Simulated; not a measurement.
Two states of MnBiO3

```
CELL_PARAMETERS angstrom
4.08985 0.00000 0.00000
0.00000 4.08985 0.00000
0.00000 0.00000 8.17970
ATOMIC_POSITIONS crystal
Mn 0.00000 0.00000 0.00000
Mn 0.00000 0.00000 0.50000
O 0.50000 0.00000 0.00000
O 0.50000 0.00000 0.50000
O 0.00000 0.50000 0.00000
O 0.00000 0.50000 0.50000
O 0.00000 0.00000 0.25000
O 0.00000 0.00000 0.75000
Bi 0.50000 0.50000 0.25000
Bi 0.50000 0.50000 0.75000
```

Level: r2SCAN; 500 eV; 5×5×3 (shifted by 0, 0, 0.5 steps) mesh; fermi-dirac occupations (width 0.016 eV); the program, fixed geometry.

State A: Mn1 up, Mn2 up (collinear spin). State B: Mn1 up, Mn2 down (collinear spin).

Problem. Compare the two self-consistent states.

Solution. State A is lower by 30.1 meV an atom at zero smearing.

```csv
state,free energy (meV/atom),largest moment in a small sphere (μB),net moment (μB/cell),gap on mesh (eV),pressure (GPa),largest force (eV/Å)
A,0.0,3.48,7.91,metal,-21.4,0.00
B,30.1,3.44,0.00,metal,-21.4,0.00
```

Origin: a known structure type with other elements, at an estimated volume, so it need not be a known compound. Caveats: semilocal functionals often miss the gap of such magnets; the k mesh is coarse if the cell is a metal; atoms or cell far from equilibrium.

Cost: of two timed runs behind this (inputs of 10 atoms), the shorter took 84 s of wall time and the longer 1.7 min, on 2 threads (processor not recorded). The program was a development build.
